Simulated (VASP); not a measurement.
# S (Fd-3m) in VASP: a series of runs

The runs below take S through single point, with LDA, r2SCAN, PBE.

All numbers are computed with VASP 6.6.1; they aren't measurements. Logs are shortened: lines on timing, memory, paths and dates and some standing lists are left out, and cuts for length are marked.

**1. The structure**

The structure is cubic, space group Fd-3m (No. 227). The conventional cell has a = 5.792 Å, b = 5.792 Å, c = 5.792 Å, α = 90.00°, β = 90.00°, γ = 90.00°. Around S (site symmetry -43m) lie 4 S at 2.51 Å.

This isn't the form of S at room conditions, which is orthorhombic, of S8 rings.

**2. Single point, LDA (functional lda, volume scaled by 1.04)**

Input file INCAR:

```
SYSTEM = S
  PREC = Accurate
  ENCUT = 520
  EDIFF = 1E-6
  ISMEAR = -1
  SIGMA = 0.05
  LREAL = .False.
  LASPH = .True.
  NELM = 100
  ALGO = Normal
  ISIF = 2
  LWAVE = .False.
  LCHARG = .False.
  NBANDS = 13
```

Input file KPOINTS:

```
regular mesh
0
Gamma
  12 12 12
  0 0 0
```

Input file POSCAR:

```
S
1.0
    0.0000000000      2.9342090381      2.9342090381
    2.9342090381      0.0000000000      2.9342090381
    2.9342090381      2.9342090381      0.0000000000
S
2
Direct
    0.0000000000      0.0000000000      0.0000000000
    0.2500000000      0.2500000000      0.2500000000
```

Potentials or basis: VASP PAW LDA potentials, release 64 (S).

On the command line:

```console
> cat potpaw_LDA.64/S/POTCAR > POTCAR
> mpirun -np 1 vasp_std > vasp.out
```

OUTCAR:

```text
SYSTEM = S
   PREC = Accurate
   ENCUT = 520
   EDIFF = 1E-6
   ISMEAR = -1
   LREAL = .False.
   LASPH = .True.
   NELM = 100
   ISIF = 2

 ion  position               nearest neighbor table
   1  0.000  0.000  0.000-   2 2.54   2 2.54   2 2.54   2 2.54
   2  0.250  0.250  0.250-   1 2.54   1 2.54   1 2.54   1 2.54

  LATTYP: Found a face centered cubic cell.
 ALAT       =     5.8684180762

  Lattice vectors:

 A1 = (   0.0000000000,   2.9342090381,   2.9342090381)
 A2 = (   2.9342090381,   0.0000000000,   2.9342090381)
 A3 = (   2.9342090381,   2.9342090381,   0.0000000000)

Analysis of symmetry for initial positions (statically):
=====================================================================
 Subroutine PRICEL returns:
 Original cell was already a primitive cell.

 Routine SETGRP: Setting up the symmetry group for a
 face centered cubic supercell.

 Subroutine GETGRP returns: Found 48 space group operations
 (whereof 24 operations were pure point group operations)
 out of a pool of 48 trial point group operations.

The static configuration has the point symmetry T_d .
 The point group associated with its full space group is O_h .

Analysis of symmetry for dynamics (positions and initial velocities):
=====================================================================
 Subroutine PRICEL returns:
 Original cell was already a primitive cell.

 Routine SETGRP: Setting up the symmetry group for a
 face centered cubic supercell.

 Subroutine GETGRP returns: Found 48 space group operations
 (whereof 24 operations were pure point group operations)
 out of a pool of 48 trial point group operations.

The dynamic configuration has the point symmetry T_d .
 The point group associated with its full space group is O_h .

 Subroutine INISYM returns: Found 48 space group operations
 (whereof 24 operations are pure point group operations),
 and found     1 'primitive' translations

----------------------------------------------------------------------------------------

                                     Primitive cell

  volume of cell :      50.5246

  direct lattice vectors                    reciprocal lattice vectors
     0.000000000  2.934209038  2.934209038    -0.170403674  0.170403674  0.170403674
     2.934209038  0.000000000  2.934209038     0.170403674 -0.170403674  0.170403674
     2.934209038  2.934209038  0.000000000     0.170403674  0.170403674 -0.170403674

  length of vectors
     4.149598217  4.149598217  4.149598217     0.295147821  0.295147821  0.295147821

  position of ions in fractional coordinates (direct lattice)
[... 78 lines left out ...]
   NELM   =    100;   NELMIN=  2; NELMDL= -5     # of ELM steps
   EDIFF  = 0.1E-05   stopping-criterion for ELM
[... 8 lines left out ...]
   TEBEG  =    0.0;   TEEND  =   0.0 temperature during run
   PSTRESS=    0.0 pullay stress
   NELECT =      12.0000    total number of electrons
   NUPDOWN=      -1.0000    fix difference up-down
   EMIN   =  10.00;   EMAX   =-10.00  energy-range for DOS
   EFERMI =   0.00;   METHOD = LEGACY
   ISMEAR =    -1;   SIGMA  =   0.05  broadening in eV -4-tet -1-fermi 0-gaus
   EFERMI_NEDOS =   21; number of points for ismear=-14 and -15
   IALGO  =     38    algorithm
   IMIX   =      4    mixing-type and parameters
     AMIX     =   0.40;   BMIX     =  1.00
     AMIX_MAG =   1.60;   BMIX_MAG =  1.00
  volume/ion in A,a.u.               =      25.26       170.48
  Fermi-wavevector in a.u.,A,eV,Ry     =   1.013836  1.915871 13.984920  1.027863
  Thomas-Fermi vector in A             =   2.147028
   LORBIT       =      0    0 simple, 1 ext, 2 COOP (PROOUT), +10 PAW based schemes
   GGA     = CA    functional components
   LHFCALC =     F    Hartree Fock is set to
   AEXX    =    0.0000 exact exchange contribution
   IVDW    =     0    specifies the selected vdW correction
   LEPSILON=     F    determine dielectric tensor
   LRPA    =     F    only Hartree local field effects (RPA)
 non-spin polarized calculation
  energy-cutoff  :      520.00
  volume of cell :       50.52
 maximum number of plane-waves:      1381
   NGX = 15   NGY = 15   NGZ = 15

 number of electron      11.9999997 magnetization

 Free energy of the ion-electron system (eV)
  ---------------------------------------------------
  ext. energy  EPLUGINS =         0.00000000
  ---------------------------------------------------
  free energy    TOTEN  =        -7.44289393 eV

  energy without entropy =       -7.42684695  energy(sigma->0) =       -7.43487044

 E-fermi :   2.8313     XC(G=0):  -8.9232

 val. band max:        2.8291506112   @ k =   0.1667   0.1667   0.0000
 cond. band min:       2.8788842943   @ k =   0.3333   0.0000   0.0000
 fundamental gap:      0.0497336831
 Fermi energy:         2.8312651632

 k-point     1 :       0.0000    0.0000    0.0000
  band No.  band energies     occupation
      1     -12.5041      2.00000
      2      -6.2957      2.00000
      3      -0.7985      2.00000
      4      -0.7985      2.00000
      5      -0.7985      2.00000
      6       1.9891      2.00000
      7       1.9891      2.00000
      8       1.9891      2.00000
      9       8.0104      0.00000
     10      10.7449      0.00000
     11      10.7449      0.00000
     12      13.1797      0.00000
     13      13.1797      0.00000
[... 354 lines left out ...]
  band No.  band energies     occupation
      1     -11.1512      2.00000
      2      -8.9564      2.00000
      3      -2.5197      2.00000
      4      -1.6953      2.00000
      5      -0.0651      2.00000
      6       2.9477      0.17763
      7       3.4559      0.00001
      8       4.4298      0.00000
      9       9.1251      0.00000
     10      10.5606      0.00000
     11      10.6540      0.00000
     12      12.5529      0.00000
     13      14.0068      0.00000

 [... further k-points ...]
[... 5 lines left out ...]
  --------------------------------------------------------------------------------------
  -------------------------------------------------------------------------------------
  Total       -1.6304509     -1.6304509     -1.6304509      0.0000000      0.0000000      0.0000000
  in kB      -51.7029302    -51.7029302    -51.7029302      0.0000000      0.0000000      0.0000000
  external PRESSURE =     -51.7029302 kB  Pullay stress =       0.0000000 kB

 VOLUME and BASIS-vectors are now :
 -----------------------------------------------------------------------------
  energy-cutoff  :      520.00
  volume of cell :       50.52
      direct lattice vectors                 reciprocal lattice vectors
     0.000000000  2.934209038  2.934209038    -0.170403674  0.170403674  0.170403674
     2.934209038  0.000000000  2.934209038     0.170403674 -0.170403674  0.170403674
     2.934209038  2.934209038  0.000000000     0.170403674  0.170403674 -0.170403674

 POSITION                                       TOTAL-FORCE (eV/Angst)
 -----------------------------------------------------------------------------------
      0.00000      0.00000      0.00000        -0.000000     -0.000000     -0.000000
      1.46710      1.46710      1.46710         0.000000      0.000000      0.000000
 -----------------------------------------------------------------------------------
    total drift:                               -0.000000      0.000000      0.000000

  FREE ENERGIE OF THE ION-ELECTRON SYSTEM (eV)
  ---------------------------------------------------
  free  energy   TOTEN  =        -7.4428939282 eV

  energy  without entropy=       -7.4268469503  energy(sigma->0) =       -7.43487044
```

It took 14 s on 1 thread of Intel Xeon Platinum 8375C at 2.90GHz (Ice Lake), shared host; peak memory 0.16 GiB.

Results:

* Free energy: -7.4429 eV
* Pressure: -5.2 GPa
* Band gap on the k mesh: none (metal or under the smearing width)

**3. Single point, r2SCAN**

Input file POSCAR:

```
S
1.0
    0.0000000000      2.8960981135      2.8960981135
    2.8960981135      0.0000000000      2.8960981135
    2.8960981135      2.8960981135      0.0000000000
S
2
Direct
    0.0000000000      0.0000000000      0.0000000000
    0.2500000000      0.2500000000      0.2500000000
```

Input file INCAR.step1:

```
SYSTEM = S
ALGO = Normal
EDIFF = 1E-4
ENCUT = 520
GGA = PE
ISMEAR = -1
LASPH = .True.
LCHARG = .False.
LREAL = .False.
LWAVE = .True.
NBANDS = 13
NELM = 100
PREC = Accurate
SIGMA = 0.05
```

Input file INCAR.step2:

```
SYSTEM = S
ALGO = Normal
EDIFF = 1E-6
ENCUT = 520
ISIF = 2
ISMEAR = -1
ISTART = 1
LASPH = .True.
LCHARG = .False.
LMIXTAU = .True.
LREAL = .False.
LWAVE = .False.
METAGGA = R2SCAN
NBANDS = 13
NELM = 100
PREC = Accurate
SIGMA = 0.05
```

Input file KPOINTS:

```
k-points
0
Gamma
  12 12 12
  0 0 0
```

Potentials or basis: VASP PAW PBE potentials, release 64 (S).

On the command line:

```console
> cat potpaw_PBE.64/S/POTCAR > POTCAR
> cp INCAR.step1 INCAR
> mpirun -np 1 vasp_std > vasp.out
> cp INCAR.step2 INCAR
> mpirun -np 1 vasp_std > vasp.out
```

Run time: 88 s. Hardware: 1 thread of Intel Xeon Platinum 8375C at 2.90GHz (Ice Lake), shared host; peak memory 0.18 GiB.

It converged, with:

* Free energy: -13.7301 eV
* Pressure: -0.9 GPa
* Band gap on the k mesh: none (metal or under the smearing width)

Levels at points of the mesh, in eV from the Fermi level:
```
           k point  band 3  band 4  band 5  band 6  band 7  band 8  band 9  band 10
(0.00, 0.00, 0.00)   -4.07   -4.07   -4.07   -0.98   -0.98   -0.98    5.91     8.32
(0.50, 0.00, 0.00)   -4.86   -4.86   -4.42    0.24    0.24    2.09    7.83     8.59
(0.50, 0.50, 0.00)   -5.75   -5.75   -2.04   -2.04    2.41    2.41    7.14     7.14
```

Caveat: the PAW data sets were made with another functional, which shifts forces and pressure a little.

**4. Single point, PBE (cell and atoms relaxed from a first guess)**

Input file INCAR:

```
PREC = Accurate
ENCUT = 520
EDIFF = 1E-7
ISMEAR = -1
SIGMA = 0.05
LREAL = False
LASPH = True
NELM = 100
ALGO = Fast
ISIF = 2
LWAVE = False
LCHARG = False
GGA = PE
NBANDS = 13
```

Input file KPOINTS:

```
Automatic mesh
0
Gamma
  12 12 12
```

POSCAR is that of step 3.

Potentials or basis: VASP PAW PBE potentials, release 64 (S).

On the command line:

```console
> cat potpaw_PBE.64/S/POTCAR > POTCAR
> mpirun -np 1 vasp_std > vasp.out
```

OUTCAR:

```text
PREC = Accurate
   ENCUT = 520
   EDIFF = 1E-7
   ISMEAR = -1
   LREAL = False
   LASPH = True
   NELM = 100
   ISIF = 2
   GGA = PE

 ion  position               nearest neighbor table
   1  0.000  0.000  0.000-   2 2.51   2 2.51   2 2.51   2 2.51
   2  0.250  0.250  0.250-   1 2.51   1 2.51   1 2.51   1 2.51

  LATTYP: Found a face centered cubic cell.
 ALAT       =     5.7921962270

  Lattice vectors:

 A1 = (   0.0000000000,   2.8960981135,   2.8960981135)
 A2 = (   2.8960981135,   0.0000000000,   2.8960981135)
 A3 = (   2.8960981135,   2.8960981135,   0.0000000000)
[... 563 lines left out ...]
      9       9.8933      0.00000
     10      11.3119      0.00000
     11      11.4532      0.00000
     12      13.4412      0.00000
     13      14.6880      0.00000

 [... further k-points ...]
[... 5 lines left out ...]
  --------------------------------------------------------------------------------------
  -------------------------------------------------------------------------------------
  Total       -0.0208587     -0.0208587     -0.0208587      0.0000000      0.0000000      0.0000000
  in kB       -0.6879042     -0.6879042     -0.6879042      0.0000000      0.0000000      0.0000000
  external PRESSURE =      -0.6879042 kB  Pullay stress =       0.0000000 kB

 VOLUME and BASIS-vectors are now :
 -----------------------------------------------------------------------------
  energy-cutoff  :      520.00
  volume of cell :       48.58
      direct lattice vectors                 reciprocal lattice vectors
     0.000000000  2.896098113  2.896098113    -0.172646085  0.172646085  0.172646085
     2.896098113  0.000000000  2.896098113     0.172646085 -0.172646085  0.172646085
     2.896098113  2.896098113  0.000000000     0.172646085  0.172646085 -0.172646085

 POSITION                                       TOTAL-FORCE (eV/Angst)
 -----------------------------------------------------------------------------------
      0.00000      0.00000      0.00000         0.000000      0.000000      0.000000
      1.44805      1.44805      1.44805        -0.000000     -0.000000     -0.000000
 -----------------------------------------------------------------------------------
    total drift:                                0.000000     -0.000000     -0.000000

  FREE ENERGIE OF THE ION-ELECTRON SYSTEM (eV)
  ---------------------------------------------------
  free  energy   TOTEN  =        -6.2534255136 eV

  energy  without entropy=       -6.2365819816  energy(sigma->0) =       -6.24500375
```

OSZICAR:

```text
N       E                     dE             d eps       ncg     rms          rms(c)
DAV:   1     0.419855747079E+02    0.41986E+02   -0.50289E+03  1872   0.758E+02
DAV:   2    -0.364771445968E+01   -0.45633E+02   -0.43391E+02  2638   0.135E+02
DAV:   3    -0.622884023972E+01   -0.25811E+01   -0.25492E+01  2457   0.312E+01
DAV:   4    -0.625712139232E+01   -0.28281E-01   -0.28269E-01  2333   0.406E+00
DAV:   5    -0.625764046402E+01   -0.51907E-03   -0.51903E-03  2507   0.538E-01    0.142E+01
RMM:   6    -0.625477783456E+01    0.28626E-02   -0.11968E-03  1888   0.286E-01    0.850E+00
RMM:   7    -0.625329015911E+01    0.14877E-02   -0.34352E-03  2005   0.462E-01    0.673E-02
RMM:   8    -0.625337871898E+01   -0.88560E-04   -0.30955E-04  2190   0.140E-01    0.436E-02
RMM:   9    -0.625342221489E+01   -0.43496E-04   -0.11721E-04  2070   0.815E-02    0.123E-02
RMM:  10    -0.625342452331E+01   -0.23084E-05   -0.24842E-05  2372   0.388E-02    0.114E-02
RMM:  11    -0.625342515811E+01   -0.63481E-06   -0.55984E-06  2394   0.185E-02    0.985E-03
RMM:  12    -0.625342542050E+01   -0.26239E-06   -0.20467E-06  2130   0.113E-02    0.824E-03
RMM:  13    -0.625342551360E+01   -0.93093E-07   -0.59629E-07  2094   0.588E-03
   1 F= -.62534255E+01 E0= -.62450037E+01  d E =-.168435E-01
```

stdout:

```text
POSCAR found type information on POSCAR S
 POSCAR found :  1 types and       2 ions
 scaLAPACK will be used
 LDA part: xc-table for (Slater+PW92), standard interpolation
 POSCAR, INCAR and KPOINTS ok, starting setup
 FFT: planning ... GRIDC
 FFT: planning ... GRID_SOFT
 FFT: planning ... GRID
 WAVECAR not read
 entering main loop
```

Wall time 28 s (1 thread of Intel Xeon Platinum 8375C at 2.90GHz (Ice Lake), shared host); peak memory 0.17 GiB.

What came out:

| Item | Value |
| --- | --- |
| Free energy | -6.2534 eV |
| Pressure | -0.1 GPa |
| Band gap on the k mesh | none (metal or under the smearing width) |

Levels at points of the mesh, in eV from the Fermi level:
```csv
k point,band 2,band 3,band 4,band 5,band 6,band 7,band 8,band 9,band 10,band 11
"(0.00, 0.00, 0.00)",-9.10,-3.81,-3.81,-3.81,-0.91,-0.91,-0.91,5.62,7.88,7.88
"(0.50, 0.00, 0.00)",-11.77,-4.57,-4.57,-4.23,0.24,0.24,1.96,7.53,8.26,8.58
"(0.50, 0.50, 0.00)",-13.22,-5.42,-5.42,-1.97,-1.97,2.28,2.28,6.80,6.80,10.13
```

**5. The runs side by side**

```tsv
level	potentials or basis	cell	gap on the mesh (eV)	pressure (GPa)
LDA	VASP PAW LDA potentials, release 64 (S)	functional lda, volume scaled by 1.04	none	-5.2
r2SCAN	VASP PAW PBE potentials, release 64 (S)	as given	none	-0.9
PBE	VASP PAW PBE potentials, release 64 (S)	cell and atoms relaxed from a first guess	none	-0.1
```

Alike in all rows: task single point; no spin polarisation; k mesh 12 × 12 × 12; cutoff (eV) 520; smearing fermi-dirac 0.05 eV.

Caveats: the PAW data sets were made with another functional, which shifts forces and pressure a little (some runs).

Absolute energies hang on the potentials; compare differences alone.
